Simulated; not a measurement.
**What a trial cell of Li4HN relaxes into**

The calculation used DFT PBE, scalar-relativistic, plane waves, PAW. Cutoff 420 eV, Γ-centred k mesh, Gaussian smearing, no spin polarisation in the final step.

Li4HN was placed on the sites of a reported BPO4 cell (I-4, No. 82), with H in place of B, N in place of P, Li in place of O, at a guessed volume.

```xyz
6
Lattice="-2.1834 2.1834 3.3467 2.1834 -2.1834 3.3467 2.1834 2.1834 -3.3467" Properties=species:S:1:pos:R:3 pbc="T T T"
Li    0.6026    1.1354    0.8768
Li   -1.0480    1.5808    2.4699
Li    1.5808    1.0480    4.2236
Li    3.2315    0.6026   -0.8768
H     0.0000    2.1834    1.6734
N     0.0000    0.0000    0.0000
```

Cell and atoms relax at zero pressure; the relaxation can't lower the symmetry of the start. After a coarse first stage the cell is made exact in the group found at 0.06 Å.

The zero of energy is the elements' standard structures at the same level (H₂, N₂ as molecules); no fitted shifts are applied.

Question: What does it relax into?

Answer: It keeps I-4 (No. 82), but not the shape of the type it started on. Conventional cell: a = 5.209 Å, c = 5.037 Å. Around Li lie 1 H at 1.75 Å and 1 N at 1.92 Å; around H lie 4 Li at 1.75 Å; N is coordinated by 4 Li at 1.92 Å.

```xyz
6
Lattice="-2.6047 2.6047 2.5184 2.6047 -2.6047 2.5184 2.6047 2.6047 -2.5184" Properties=species:S:1:pos:R:3 pbc="T T T"
Li    1.1107    1.3056    0.8672
Li   -1.2991    1.4940    1.6512
Li    1.4940    1.2991    3.3856
Li    3.9038    1.1107   -0.8672
H     0.0000    2.6047    1.2592
N     0.0000    0.0000    0.0000
```

Question: What are its volume, energy, density and gap?

Answer: The volume per atom is 11.39 Å³, the density is 1.04 g/cm³ and the energy over the elements is -0.151 eV/atom. The gap on the 10×10×10 mesh is 0.38 eV.

The final run used a 10×10×10 mesh on its 6-atom cell and 0.01 eV smearing. Symmetry constrained the relaxation, so the result can be a saddle point.

Cost: 3 runs of about 3.5 core-minutes in all, on Arm Neoverse V1 (shared hosts).